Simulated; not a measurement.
Start of a relaxation of As2Se:

```cif
data_structure
_symmetry_space_group_name_H-M 'P 1'
_symmetry_Int_Tables_number 1
_cell_length_a 3.8500
_cell_length_b 3.8500
_cell_length_c 16.9000
_cell_angle_alpha 90.000
_cell_angle_beta 90.000
_cell_angle_gamma 120.000
_cell_volume 216.94
loop_
_atom_site_label
_atom_site_type_symbol
_atom_site_fract_x
_atom_site_fract_y
_atom_site_fract_z
_atom_site_occupancy
As1 As 0.00000 0.00000 0.65500 1
As2 As 0.66667 0.33333 0.57000 1
As3 As 0.00000 0.00000 0.34500 1
As4 As 0.33333 0.66667 0.43000 1
As5 As 0.66667 0.33333 0.88500 1
As6 As 0.33333 0.66667 0.11500 1
Se1 Se 0.33333 0.66667 0.79500 1
Se2 Se 0.66667 0.33333 0.20500 1
Se3 Se 0.00000 0.00000 0.00000 1
```

These are results of DFT PBE, scalar-relativistic, plane waves, PAW, not measurements. Cutoff 420 eV, Gaussian smearing, Γ-centred meshes. Cell and atoms relax first on a coarse mesh, the cell is then made exact in the group found at 0.06 to 0.08 Å, and last on a converged mesh; the steps can't lower the symmetry of their start. No spin polarisation.

A guess keeps its type if space group and coordination stay and the shape of the cell changes little (axis ratios within about 15 %, angles within 6°); the volume may change.

Question: Does it keep its structure type, or change into something else?

Answer: It keeps its type. The symmetry stays P-3m1 (No. 164). The volume per atom stays near 24.1 Å³. The shortest distance goes from 2.65 Å (As–As) to 2.55 Å (As–As). The ratio c/a of the conventional cell changes by a factor of 1.05. Counting neighbours within 15 % of an atom's shortest distance, the start has As 3/6, Se 3/6 and the end As 3/6, Se 3/6.

The last run used a 12×12×4 mesh (in the run's order of axes) for its 9-atom cell and Gaussian smearing of 0.01 eV. Weakly bound directions are ill-defined at this level, which has no dispersion term. A later test with randomly moved atoms came back to the same energy, though modes that don't fit the test's cell weren't probed.

In counts of neighbours, a slash parts the counts of unlike sites.

Time and hardware: of two of the runs behind this (PBE cell relaxation; inputs of 9 atoms), the shorter needed 58 s of wall time and the longer 13 min, on one thread of Intel Xeon at 2.5 GHz (Skylake/Cascade Lake). Launch command: `dft run input.yaml --threads 1 --pin off --max-ram 2560MiB --backend cpu --events-out ev --progress --plain --runs-dir out`. The hosts were shared, so the times are rough. The program was a development build.
